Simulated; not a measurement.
## Is this RbCd structure stable?

The structure comes from a generated guess, relaxed at this level; another structure or a mixture of phases may lie lower.

Theory: DFT PBE, scalar-relativistic, plane waves, PAW. Cutoff 420 eV, Γ-centred 12×12×12 mesh (2-atom cell), Gaussian smearing of 0.10 eV, no spin polarisation.

```
CELL_PARAMETERS angstrom
4.54803 0.00000 0.00000
0.00000 4.54803 0.00000
0.00000 0.00000 4.54803
ATOMIC_POSITIONS crystal
Rb 0.00000 0.00000 0.00000
Cd 0.50000 0.50000 0.50000
```

The zero of energy is the elements' standard structures at the same level; no fitted shifts are applied.

**Question.** These tests were run: energy against the elements; phonons on a 2×2×2 q mesh; elastic tensor. What do they show?

**Answer.**

| test | result |
| --- | --- |
| energy against the elements | +0.03 eV/atom |
| phonons on a 2×2×2 q mesh | imaginary modes down to 14i cm⁻¹ |
| elastic tensor | least eigenvalue 3 GPa |

It fails one test: energy against the elements. It may still be a metastable minimum. Undecided within the accuracy: phonons on a 2×2×2 q mesh and elastic tensor.

The k mesh leaves some 4 meV/atom of noise in the energy of each metallic cell. The run for the phonons used a 12×12×12 k mesh and Fermi–Dirac smearing of 0.15 eV. The run for the elastic tensor used a 12×12×12 k mesh and Fermi–Dirac smearing of 0.15 eV.

Wall-clock times, where recorded: PBE single point (4 atoms), 4.6 s; PBE cell relaxation (3 runs, 2 to 4 atoms), 31 to 56 s each; PBE elastic-constant run (2 atoms), 5.5 min; PBE phonon run, 13 min. They ran on one thread of Intel Xeon at 2.5 GHz (Skylake/Cascade Lake). The times give a sense of scale, and aren't a controlled comparison. The hosts were shared, and the program was a development build.
